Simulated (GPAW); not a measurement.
# TiO (P4/mmm) in GPAW: convergence with convergence criteria

Aim: find how far convergence criteria must go before the results for TiO settle, at PBE. This setting moves, with any that are tied to it; all else stays.

Everything below comes from runs of GPAW 26.7.0. Logs are shortened: lines on timing, memory, paths and dates and some standing lists are left out, and cuts for length are marked. The log counts tension as positive stress, the text compression.

## 1. The crystal as given

Symmetry: P4/mmm, No. 123, tetragonal system. The conventional cell has a = 3.009 Å, b = 3.009 Å, c = 3.680 Å, α = 90.00°, β = 90.00°, γ = 90.00°. Around Ti (site symmetry 4/mmm) lie 2 O at 1.84 Å. O (site symmetry 4/mmm) is surrounded by 2 Ti at 1.84 Å.

The cell was built by a generator and needn't be a form met in nature.

## 2. With convergence criteria density=0.001 energy=0.01 eigenstates=0.0001

run.py

```python
from ase.dft.bandgap import bandgap
from ase.io import read, write
from ase.units import GPa
from gpaw import GPAW, PW

atoms = read('TiO.xyz')

calc = GPAW(mode=PW(800),
            xc='PBE',
            kpts={'size': (7, 7, 6), 'gamma': True},
            occupations={'name': 'fermi-dirac', 'width': 0.05},
            nbands=19,
            convergence={'density': 0.001, 'energy': 0.01, 'eigenstates': 0.0001},
            maxiter=100,
            txt='gpaw.txt')
atoms.calc = calc
energy = atoms.get_potential_energy()
forces = atoms.get_forces()
stress = atoms.get_stress()
calc.write('gs.gpw')
write('result.traj', atoms)
print(f'Energy: {energy:.6f} eV')
print('Forces (eV/A):')
print(forces.round(4))
print('Stress (GPa):', (stress / GPa).round(3))
print('Fermi level:', round(calc.get_fermi_level(), 4), 'eV')
print(f'Gap: {bandgap(calc)[0]:.4f} eV, direct: {bandgap(calc, direct=True)[0]:.4f} eV')
```

TiO.xyz

```xyz
2
Lattice="3.0093900000 0.0000000000 0.0000000000 0.0000000000 3.0093900000 0.0000000000 0.0000000000 0.0000000000 3.6804200000" Properties=species:S:1:pos:R:3 pbc="T T T"
Ti     0.0000000000      0.0000000000      0.0000000000
O      0.0000000000      0.0000000000      1.8402100000
```

Potentials or basis: GPAW PAW data sets (gpaw-data 1.2.1), pw.

Run with:

```sh
$ OMP_NUM_THREADS=1 python run.py
```

gpaw.txt:

```text
__  _  _
 | _ |_)|_||  |
 |__||  | ||/\| - 26.7.0

Input parameters:
  mode=PW(ecut=800.0),
  convergence={'density': 0.001, 'energy': 0.01, 'eigenstates': 0.0001},
  kpts=MonkhorstPack(size=(7, 7, 6), gamma=True),
  maxiter=100,
  nbands=19,
  occupations=Occupations(name='fermi-dirac', width=0.05),
  xc=XC(name='PBE')

Diagonalizing LCAO Hamiltonian
Converting LCAO to pw mode
   .------.
  /|      |
 * |      |
 | |      |
 | |      |
 O .------.
 |/      /
 Ti-----*

Atoms  # Å, Bohr magnetons
|   | symbol |        x |        y |        z |    initial magnetic moments |
|---|--------|----------|----------|----------|-----------------------------|
| 0 |     Ti | 0.000000 | 0.000000 | 0.000000 | ( 0.0000,  0.0000,  0.0000) |
| 1 |      O | 0.000000 | 0.000000 | 1.840210 | ( 0.0000,  0.0000,  0.0000) |

Unit cell  # Å
| periodic |        x |        y |        z |  lengths |    angles |
|----------|----------|----------|----------|----------|-----------|
|      yes | 3.009390 | 0.000000 | 0.000000 | 3.009390 | 90.000000 |
|      yes | 0.000000 | 3.009390 | 0.000000 | 3.009390 | 90.000000 |
|      yes | 0.000000 | 0.000000 | 3.680420 | 3.680420 | 90.000000 |

Number of symmetries: 16
Symmetry operations  # r_c * U_cc + t_c -> r_c
|    | kind |            matrix            |
|----|------|------------------------------|
|  0 |  E   |  1, 0, 0,  0, 1, 0,  0, 0, 1 |
|  1 |  σ   |  1, 0, 0,  0, 1, 0,  0, 0,-1 |
|  2 |  σ   |  1, 0, 0,  0,-1, 0,  0, 0, 1 |
|  3 |  C2  |  1, 0, 0,  0,-1, 0,  0, 0,-1 |
|  4 |  σ   |  0, 1, 0,  1, 0, 0,  0, 0, 1 |
|  5 |  C2  |  0, 1, 0,  1, 0, 0,  0, 0,-1 |
|  6 |  C4  |  0, 1, 0, -1, 0, 0,  0, 0, 1 |
|  7 |  S4  |  0, 1, 0, -1, 0, 0,  0, 0,-1 |
|  8 |  C4  |  0,-1, 0,  1, 0, 0,  0, 0, 1 |
|  9 |  S4  |  0,-1, 0,  1, 0, 0,  0, 0,-1 |
| 10 |  σ   |  0,-1, 0, -1, 0, 0,  0, 0, 1 |
| 11 |  C2  |  0,-1, 0, -1, 0, 0,  0, 0,-1 |
| 12 |  σ   | -1, 0, 0,  0, 1, 0,  0, 0, 1 |
| 13 |  C2  | -1, 0, 0,  0, 1, 0,  0, 0,-1 |
| 14 |  C2  | -1, 0, 0,  0,-1, 0,  0, 0, 1 |
| 15 |  i   | -1, 0, 0,  0,-1, 0,  0, 0,-1 |

BZ-sampling:
  Number of BZ points: 294
  Number of IBZ points: 40

  Monkhorst-Pack size: [7, 7, 6]
  Monkhorst-Pack shift: [0.0, 0.0, 0.08333333333333333]

K-points  # in reciprocal-cell coordinates
|     |                                coordinates |     weight |
|-----|--------------------------------------------|------------|
|   0 | (  0.00000000,   0.00000000,   0.00000000) | 0.00340136 |
|   1 | (  0.00000000,   0.00000000,   0.16666667) | 0.00680272 |
|   2 | (  0.00000000,   0.00000000,   0.33333333) | 0.00680272 |
|   3 | (  0.00000000,   0.00000000,   0.50000000) | 0.00340136 |
|   4 | (  0.14285714,   0.00000000,   0.00000000) | 0.01360544 |
|   5 | (  0.14285714,   0.00000000,   0.16666667) | 0.02721088 |
|   6 | (  0.14285714,   0.00000000,   0.33333333) | 0.02721088 |
|   7 | (  0.14285714,   0.00000000,   0.50000000) | 0.01360544 |
|   8 | (  0.14285714,   0.14285714,   0.00000000) | 0.01360544 |
|   9 | (  0.14285714,   0.14285714,   0.16666667) | 0.02721088 |
| ... |                                            |            |
|  39 | (  0.42857143,   0.42857143,   0.50000000) | 0.01360544 |

Plane wave coefficients: 1729
Cutoff: 800.0 eV

Spin-components: 1 (collinear spins)
Bands:           19
Projectors:      11
Spin-degeneracy: 2
Datatype:        complex128

Parallelization:
  kpt:    1
  domain: 1
  band:   1

Density:
  Valence electrons: 18.0
  Components: 1
  Grid points: [20 20 25]
  Charge: 0.0  # |e|

Potential:
  Grid points: [20 20 25]

species:
  Ti:
    name:    Titanium
    Z:       22.0
    valence: 12
    core:    10
    charge:  0.0  # [|e|]
    compensation charges:
      type: gauss
      rc: 0.38  # [Å]
      lmax: 2
    cutoffs:
      filter: 2.23  # [Å]
      core: 1.02  # [Å]
    projectors
    | kind |    occ | energy [eV] | rcut [Å] |
    |------|--------|-------------|----------|
    |   3s |  2.000 |     -62.623 |    1.270 |
    |   4s |  2.000 |      -4.466 |    1.270 |
    |   3p |  6.000 |     -38.862 |    1.058 |
    |   4p |  0.000 |      -1.466 |    1.058 |
    |   3d |  2.000 |      -4.258 |    1.058 |
    |    d |        |      22.953 |    1.058 |

    Using partial waves for Ti as LCAO basis

  O:
    name:    Oxygen
    Z:       8.0
    valence: 6
    core:    2
    charge:  0.0  # [|e|]
    compensation charges:
      type: gauss
      rc: 0.21  # [Å]
      lmax: 2
    cutoffs:
      filter: 1.17  # [Å]
      core: 0.83  # [Å]
    projectors
    | kind |    occ | energy [eV] | rcut [Å] |
    |------|--------|-------------|----------|
    |   2s |  2.000 |     -23.961 |    0.688 |
    |   2p |  4.000 |      -9.029 |    0.598 |
    |    s |        |       3.251 |    0.688 |
    |    p |        |      18.182 |    0.598 |
    |    d |        |       0.000 |    0.619 |

    Using partial waves for O as LCAO basis

Reference energy: -25264.866583  # eV

eigensolver:
  PPCG
  Converge bands: occupied
  niter=2

density mixing:
  MSR1-Mixer
  Pratt-step length: 0.05
  Maximum mixing coefficient: 0.75
  Old densities: 10
  SVD Regularization: 0.005
  Good broyden scale: 1.0
  Trust region scale: 1.0
  Backstep threshold: 4.0
  History deletion threshold: 6.0
  Fourier metric: weight=20.0, sigma=0.015

occupation numbers:
  Fermi-Dirac:
    width: 0.0500  # eV

poisson solver:
  ecut: 6400.0  # eV

xc functional:
  name: PBE with 2 nearest neighbor stencil

convergence criteria:
- Maximum integral of absolute [dens]ity change: 0.001 electrons / valence electron
- Maximum [total energy] change in last 3 cyles: 0.01 eV / valence electron
- Maximum integral of absolute [eigenst]ate change: 0.0001 eV^2 / valence electron
maximum number of iterations: 100

SCF iterations
|iter     | |      energy | eigst |  dens |
|---------|-|-------------|-------|-------|
|iter:   1| |  -17.154590 | -0.07 |       |
|iter:   2| |  -16.336746 | -2.05 | -0.92 |
|iter:   3| |  -14.928983 | -1.08 | -0.99 |
|iter:   4| |  -14.850826 | -2.30 | -1.43 |
|iter:   5| |  -14.847355c| -2.82 | -1.70 |
|iter:   6| |  -14.842818c| -3.38 | -2.08 |
|iter:   7| |  -14.842914c| -4.12c| -2.81 |
|iter:   8| |  -14.842915c| -4.72c| -3.28c|

Converged in 8 steps
Energy contributions relative to reference atoms: (reference = -25264.866583)

Energy contributions:
  Kinetic:          16.011061
  Coulomb:         -18.473118
  Zero:              0.271946
  External:          0.000000
  Xc:              -12.641876
  Entropy:          -0.021855
  Spinorbit:         0.000000
  ----------------------------
  Free energy:     -14.853843
  Extrapolated:    -14.842915

dipole moment: (-18.051532, -18.051532, -11.743045)  # |e|*Ang

Fermi level: 4.182
Eigenvalues  # (at kpt = [0.000, 0.000, 0.000])
| band index |      eig [eV] | occ [0-2] |
|------------|---------------|-----------|
|          0 |       -52.882 |     2.000 |
|        ... |               |           |
|          2 |       -29.025 |     2.000 |
|          3 |       -29.025 |     2.000 |
|          4 |       -14.054 |     2.000 |
|          5 |         1.511 |     2.000 |
|          6 |         1.534 |     2.000 |
|          7 |         2.376 |     2.000 |
[... 9 lines left out ...]
|         17 |        19.654 |     0.000 |
|         18 |        19.654 |     0.000 |

No gap
No difference between direct/indirect transitions

Forces  # eV/Ang
|        x |       y |       z |
|----------|---------|---------|
|  0.00000 | 0.00000 | 0.00000 |  # Ti   0
| -0.00000 | 0.00000 | 0.00000 |  # O    1

Stress tensor  # eV/Ang^3
|        x |        y |         z |
|----------|----------|-----------|
| 0.001971 | 0.000000 |  0.000000 |
| 0.000000 | 0.001971 |  0.000000 |
| 0.000000 | 0.000000 | -0.013346 |

# Writing to gs.gpw (mode='')
```

Run time: 13 s. Hardware: 1 thread of Arm Neoverse V2, shared host; peak memory 0.17 GiB.

What came out:

```
Free energy            : -14.8538 eV
Pressure               : 0.5 GPa
Band gap on the k mesh : none (metal or under the smearing width)
```

## 3. With convergence criteria default

Changes to run.py since step 2:

```diff
@@ -12,3 +12,2 @@
             nbands=19,
-            convergence={'density': 0.001, 'energy': 0.01, 'eigenstates': 0.0001},
             maxiter=100,
```

TiO.xyz is that of step 2.

Potentials or basis: GPAW PAW data sets (gpaw-data 1.2.1), pw.

Run with:

```sh
$ OMP_NUM_THREADS=1 python run.py
```

It took 15 s on 1 thread of Arm Neoverse V2, shared host; peak memory 0.17 GiB.

The run converged. Its results:

```
Free energy            : -14.8538 eV
Pressure               : 0.5 GPa
Band gap on the k mesh : none (metal or under the smearing width)
```

## 4. With convergence criteria density=1e-05 energy=1e-05

Changes to run.py since step 3:

```diff
@@ -12,2 +12,3 @@
             nbands=19,
+            convergence={'density': 1e-05, 'energy': 1e-05},
             maxiter=100,
```

TiO.xyz is that of step 3.

Run with:

```sh
$ OMP_NUM_THREADS=1 python run.py
```

Run time: 17 s. Hardware: 1 thread of Arm Neoverse V2, shared host; peak memory 0.17 GiB.

It converged, with:

```yaml
Free_energy: -14.8538 eV
Pressure: 0.5 GPa
Band_gap_on_the_k_mesh: none (metal or under the smearing width)
```

## 5. With convergence criteria density=1e-05 forces=0.0001

Changes to run.py since step 4:

```diff
@@ -12,3 +12,3 @@
             nbands=19,
-            convergence={'density': 1e-05, 'energy': 1e-05},
+            convergence={'density': 1e-05, 'forces': 0.0001},
             maxiter=100,
```

TiO.xyz is that of step 4.

Run with:

```sh
$ OMP_NUM_THREADS=1 python run.py
```

Run time: 17 s. Hardware: 1 thread of Arm Neoverse V2, shared host; peak memory 0.17 GiB.

Results (log left out):

```
Free energy            : -14.8538 eV
Pressure               : 0.5 GPa
Band gap on the k mesh : none (metal or under the smearing width)
```

## 6. With convergence criteria density=1e-06 energy=1e-06 eigenstates=1e-10

Changes to run.py since step 5:

```diff
@@ -12,3 +12,3 @@
             nbands=19,
-            convergence={'density': 1e-05, 'forces': 0.0001},
+            convergence={'density': 1e-06, 'energy': 1e-06, 'eigenstates': 1e-10},
             maxiter=100,
```

TiO.xyz is that of step 5.

Potentials or basis: GPAW PAW data sets (gpaw-data 1.2.1), pw.

Run with:

```sh
$ OMP_NUM_THREADS=1 python run.py
```

Wall time 19 s (1 thread of Arm Neoverse V2, shared host); peak memory 0.17 GiB.

Results (log left out):

| Property | Result |
| --- | --- |
| Free energy | -14.8538 eV |
| Pressure | 0.5 GPa |
| Band gap on the k mesh | none (metal or under the smearing width) |

## 7. Summary

```
                        convergence criteria  energy less the tightest run, at zero smearing (meV/atom)  SCF cycles  CPU time (s)  peak memory (GiB)
density=0.001 energy=0.01 eigenstates=0.0001                                                       0.00           8            13               0.17
                                     default                                                       0.00           9            15               0.17
                  density=1e-05 energy=1e-05                                                       0.00          11            17               0.17
                 density=1e-05 forces=0.0001                                                       0.00          12            17               0.17
density=1e-06 energy=1e-06 eigenstates=1e-10                                                       0.00          12            19               0.17
```

Against the tightest run, the energy stays within 1 meV/atom from density=0.001 energy=0.01 eigenstates=0.0001 on. The tightest run that finished is the yardstick and may itself not be fully converged.

Caveats: semilocal functionals often make such compounds metallic where correlation or magnetic order opens a gap, which also shifts bond lengths.
